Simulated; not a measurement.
**Relaxing chlorine (Cl2 molecule)**

Method: DFT, PBE, plane waves (420 eV) with PAW, scalar-relativistic.

k-point mesh 1×1×1, Fermi-Dirac smearing 0.01 eV, no spin polarisation. The box is fixed.

Starting structure:

```
CELL_PARAMETERS angstrom
12.00000 0.00000 0.00000
0.00000 12.30000 0.00000
0.00000 0.00000 12.60000
ATOMIC_POSITIONS crystal
Cl 0.50000 0.50000 0.42063
Cl 0.50000 0.50000 0.57937
```

What is the relaxed bond length?

2.004 Å (start 2.000 Å).

Run time: the PBE relaxation behind this (2 atoms in its input) took 22 s of wall time on one thread (processor not recorded). The program was a development build.
